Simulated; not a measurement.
TaTeAs, a known structure type with other elements, at an estimated volume

```
CELL_PARAMETERS angstrom
7.29258 0.02313 -0.01940
0.01233 3.87566 -0.00132
-0.02544 -0.00324 9.55095
ATOMIC_POSITIONS crystal
Ta 0.25060 0.22948 0.34634
Ta 0.26201 0.76103 0.84367
Ta 0.70434 0.21604 0.14830
Ta 0.77154 0.75571 0.64431
As 0.12628 0.27896 0.03046
As 0.39330 0.73091 0.55469
As 0.56980 0.28482 0.46045
As 0.88555 0.79773 0.95687
Te 0.11364 0.25332 0.64530
Te 0.42727 0.81913 0.15989
Te 0.59868 0.34271 0.84891
Te 0.93453 0.78199 0.31487
```

The numbers come from plane-wave PAW DFT: r2SCAN, no spin polarisation, 500 eV, 3×5×2 (shifted by 0.5, 0, 0 steps) k points, fermi-dirac occupations (width 0.1 eV). Nothing was relaxed.

(1) Which atom feels the largest force, and which way?

(2) Describe some of the short contacts.

(3) Give the Bader charges.

(4) What happens at the Fermi level?

(5) What does the stress say?

Origin: a known structure type with other elements, at an estimated volume, so it need not be a known compound. Caveats: many states at the Fermi level without spin polarisation, so a magnetic state may lie lower; the k mesh is coarse if the cell is a metal; atoms or cell far from equilibrium.

Answers

(1) The largest is on As7: 3.21 eV/Å, components (2.96, -1.11, -0.60). It makes 147° with the line to a nearest neighbour, As6 at 2.33 Å, pointing away from it.

(2) As–As at 2.33 Å: least valence density 0.62 e/Å³ and ELF 0.64 there. Ta–Te at 2.55 Å: least valence density 0.60 e/Å³ and ELF 0.46 there. Ta–As at 2.58 Å: least valence density 0.49 e/Å³ and ELF 0.50 there. Both are smooth PAW fields, read partly inside the augmentation spheres.

(3) Bader charges in e: Ta +1.20 to +1.25, Te -0.73 to -0.65, As -0.60 to -0.47. In the mean Ta gives up most and Te takes most.

(4) It is a metal, with about 11 states/eV a cell as the mean within 0.25 eV of the Fermi level, mostly Ta d (69 %).

(5) The pressure is -4.3 GPa (compression positive), so with the atoms held at these fractions the cell would first shrink; the forces are large, so a full relaxation may end otherwise. The principal stresses -9.2, -3.6, 0.0 GPa differ, so its shape would change too.

Time and hardware: the run behind this (12 atoms in its input) took 5.6 min of wall time on one thread (processor not recorded). The program was a development build.
